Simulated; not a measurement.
Level of theory: DFT PBE, scalar-relativistic, plane waves, PAW. Settings: cutoff 420 eV, Γ-centred meshes spaced at most about 0.3 Å⁻¹ (2π included), Gaussian smearing. No spin polarisation.

These are static total energies at zero pressure.

Two relaxed structures of ScAl3N4:

A.

```xyz
16
Lattice="6.4849 0.0000 0.0000 -3.2425 5.6161 0.0000 0.0000 0.0000 5.0697" Properties=species:S:1:pos:R:3 pbc="T T T"
Sc    3.2425    1.8720    4.9999
Sc    0.0000    3.7441    2.4651
Al    3.2425    3.7918    2.5303
Al    4.9050    0.9122    2.5303
Al    1.5799    0.9122    2.5303
Al    1.6625    4.7039    5.0652
Al   -1.6625    4.7039    5.0652
Al    0.0000    1.8243    5.0652
N     3.2425    3.8558    4.4345
N     4.9605    0.8802    4.4345
N     3.2425    1.8720    2.0907
N     1.5245    0.8802    4.4345
N     1.7180    4.7360    1.8996
N    -1.7180    4.7360    1.8996
N     0.0000    3.7441    4.6255
N     0.0000    1.7603    1.8996
```

B.

```xyz
8
Lattice="4.5292 0.0000 0.0000 0.0000 4.5292 0.0000 0.0000 0.0000 4.5292" Properties=species:S:1:pos:R:3 pbc="T T T"
Sc    0.0000    0.0000    0.0000
Al    2.2646    2.2646    0.0000
Al    2.2646    0.0000    2.2646
Al    0.0000    2.2646    2.2646
N     3.3394    3.3394    1.1898
N     3.3394    1.1898    3.3394
N     1.1898    3.3394    3.3394
N     1.1898    1.1898    1.1898
```

Question: Which is lower in energy, and by how much?

Answer: A is lower, by 59 meV/atom. A has Sc and Al ordered on wurtzite sites, space group P6_3mc (No. 186), 11.5 Å³/atom and a gap of 3.69 eV on its mesh; B has Sc and Al ordered on zinc blende sites, space group P-43m (No. 215), 11.6 Å³/atom and a gap of 3.26 eV. In A, around Sc lie 4 N at 2.06–2.16 Å, 1 N at 2.91 Å and 12 Al at 3.13–3.24 Å; Al has 4 N at 1.90–1.97 Å, 6 Al at 3.12–3.16 Å, 4 Sc at 3.13–3.24 Å and 1 N at 3.17 Å; around N on a site of symmetry m lie 3 Al at 1.90–1.91 Å and 1 Sc at 2.06 Å; 1 more site not described. In B, Sc has 4 N at 2.06 Å; Al is surrounded by 4 N at 1.93 Å; N is surrounded by 3 Al at 1.93 Å and 1 Sc at 2.06 Å. Both come from invented guesses. The lowest form computed isn't among them: it has Sc and Al ordered on wurtzite sites, space group Pmn2_1 (No. 31), 11.5 Å³/atom and lies 13 meV/atom below the best shown.

Kohn–Sham gaps at this level usually fall short of measured ones. Cells relaxed within their symmetry can be saddle points. Some candidate types were left out of the draw beforehand, so a known form may be missing.
